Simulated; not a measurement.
Computed with DFT PBE, scalar-relativistic, plane waves, PAW. All cells share a 420 eV cutoff and Γ-centred k meshes spaced at most about 0.3 Å⁻¹ (about 0.25 or finer for metals, 2π included). No spin polarisation.

These are static total energies at zero pressure.

Question: Which of these relaxed structures of Sn3GeSe4 is the lowest in energy?
A. Space group Pm-3m (No. 221), cubic, a = 5.972 Å. Around Sn lie 6 Se at 2.99 Å; around Ge lie 6 Se at 2.99 Å; Se on a site of symmetry m-3m is surrounded by 6 Sn at 2.99 Å; around Se on a site of symmetry 4/mmm lie 2 Ge at 2.99 Å and 4 Sn at 2.99 Å.
B. Space group Pm (No. 6), monoclinic, a = 7.330 Å, b = 4.201 Å, c = 7.484 Å, β = 108.9°. Sn on its first site is surrounded by 6 Se at 2.94–3.08 Å; Sn on its second site is surrounded by 6 Se at 2.92–3.11 Å; around Ge lie 3 Se at 2.66–2.73 Å and 3 Se at 3.18–3.27 Å; Se on its first site has 1 Ge at 2.66 Å, 4 Sn at 2.94–3.11 Å and 1 Sn at 3.30 Å; 4 more sites not described.

Answer: B. The other, A, lies 19 meV/atom higher. Counting Se atoms around Ge and Sn (those within 1.25 times the shortest such distance or 1.15 times the sum of covalent radii; a plus sign parts nearer from farther groups; the shortest distance is added where it is long for a bond; a slash parts the counts of unlike sites): B has Sn 3+3/6, Ge 3+3; A has Sn 6, Ge 6 from 3.0 Å. Origin: A, invented; B, invented, then shaken at random and relaxed again.

The k mesh leaves some 4 meV/atom of noise in the energy of each metallic cell. Cells relaxed within their symmetry can be saddle points. Some candidate types were left out of the draw beforehand, so a known form may be missing.
